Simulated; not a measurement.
The calculation used DFT PBE, scalar-relativistic, plane waves, PAW. Settings: cutoff 420 eV, Γ-centred meshes spaced at most about 0.3 Å⁻¹, and about 0.25 Å⁻¹ or finer for metals (2π included), Gaussian smearing. No spin polarisation.

Each guess is relaxed in cell and atoms at zero pressure, on a coarse mesh first where it starts far from rest and then on a converged one. The steps can't lower the symmetry of the start, but it can rise. Energies are static (0 K, no zero-point motion).

Two unrelaxed guesses for Ca₂Ta₃O:

A.

```yaml
crystal:
  lattice:
    - [5.50610, 0.00000, 0.00000]
    - [-2.75305, 4.76842, 0.00000]
    - [0.00000, 0.00000, 4.90981]
  atoms:
    - { symbol: Ca, position: [0.33333, 0.66667, 0.50673] }
    - { symbol: Ca, position: [0.66667, 0.33333, 0.50673] }
    - { symbol: Ta, position: [0.50000, 0.00000, 0.15506] }
    - { symbol: Ta, position: [0.00000, 0.50000, 0.15506] }
    - { symbol: Ta, position: [0.50000, 0.50000, 0.15506] }
    - { symbol: O, position: [0.00000, 0.00000, 0.70692] }
```

B.

```yaml
crystal:
  lattice:
    - [4.38192, 0.00000, 0.00000]
    - [-2.19096, 3.79485, 0.00000]
    - [0.00000, 0.00000, 7.99641]
  atoms:
    - { symbol: Ca, position: [0.00000, 0.00000, 0.21905] }
    - { symbol: Ca, position: [0.00000, 0.00000, 0.78095] }
    - { symbol: Ta, position: [0.50000, 0.00000, 0.50000] }
    - { symbol: Ta, position: [0.00000, 0.50000, 0.50000] }
    - { symbol: Ta, position: [0.50000, 0.50000, 0.50000] }
    - { symbol: O, position: [0.00000, 0.00000, 0.50000] }
```

Task: Do they relax into the same structure? If not, which is lower?

Result: No. B ends lower, by 0.33 eV/atom. A: P6mm at 21.5 Å³/atom → P6/mmm at 24.4 Å³/atom; B: P6/mmm at 22.2 Å³/atom → P6/mmm at 36.7 Å³/atom. Counting Ca or Ta atoms around O (for each partner element, those within 1.25 times its shortest distance or 1.15 times the sum of covalent radii, where it is the nearest in units of that sum or under 1.3; a plus sign parts groups by distance over the sum of covalent radii), the end of A has O 6 and the end of B has O 2+6. End of A. Conventional cell: a = 5.340 Å, c = 5.936 Å. Around Ca lie 3 Ca at 3.08 Å and 6 Ta at 3.34 Å; Ta has 4 Ta at 2.67 Å, 2 O at 2.67 Å and 4 Ca at 3.34 Å; around O lie 6 Ta at 2.67 Å. End of B. Conventional cell: a = 5.241 Å, c = 9.256 Å. Ca is surrounded by 1 O at 2.16 Å and 6 Ta at 3.40 Å; Ta is surrounded by 2 O at 2.62 Å, 4 Ta at 2.62 Å and 4 Ca at 3.40 Å; O has 2 Ca at 2.16 Å and 6 Ta at 2.62 Å.

Ends held by symmetry can be saddle points. Neither end is the lowest form computed: that has space group P4mm (No. 99) and lies 0.80 eV/atom below the better end. Even the lowest of the cells shown lies +0.50 eV/atom against the elements. No dispersion correction is applied, so the spacing and binding between layers, chains or molecules are poorly described (P6/mmm at 36.7 Å³/atom), and this can change margins and order among such cells. These runs have no spin–orbit coupling, which can matter for Ta. A magnetic state wasn't ruled out in cells without spin, among them P6/mmm at 36.7 Å³/atom, P6/mmm at 24.4 Å³/atom. Some structure types and database cells were kept out of the candidates from the start, so a known form may be missing.
